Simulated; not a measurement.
**O-17 nuclear quadrupole resonance in SiO2 under strain**

Cell: a refined structure from the COD, relaxed with PBE at fixed cell and then changed (z compressed by 1 %, ions relaxed).

```
Si O
1.0
     4.91636    0.00000    0.00000
    -2.45818    4.25769    0.00000
     0.00000    0.00000    5.35432
Si O
3 6
Direct
  0.46436 0.00000 0.66667
  0.00000 0.46436 0.33333
  0.53564 0.53564 0.00000
  0.40943 0.27613 0.77702
  0.72387 0.13330 0.44368
  0.86670 0.59057 0.11035
  0.27613 0.40943 0.22298
  0.13330 0.72387 0.55632
  0.59057 0.86670 0.88965
```

Atom numbers follow the list; atoms alike are taken as one site, whose name carries the number of the first.

Level of theory: DFT, PBE, plane waves and PAW, scalar-relativistic, 420 eV cutoff, Γ-centred 7×7×6 k-points, Fermi–Dirac smearing 0.02 eV.

O-17: I = 5/2, Q = -25.58 mb (year-2017 value). Static lattice, zero field.

Task: Predict the zero-field O-17 lines of each site.

Result: For I = 5/2 and η = 0 the lines are 3|C_Q|/20 and twice that; η pulls their ratio below 2.

```
site             atoms  V_zz (10²¹ V/m²)  C_Q (MHz)     η  line frequencies (MHz)
   O  4, 5, 6, 7, 8, 9              9.26      -5.73  0.26             0.923, 1.70
```

At O V_zz runs parallel to the line that joins its two neighbours (within 1°).

Cost: the run behind this (9 atoms in its input) needed 17 s (wall time) on 4 threads of Intel Xeon Platinum 8259CL (Skylake/Cascade Lake), with a peak memory of 0.55 GiB. Command: `dft run input.yaml --threads 4 --pin off --max-ram 8192MiB --backend cpu --events-out ev --progress --plain --runs-dir out`. The host was shared, so the time is rough. The program was a development build.
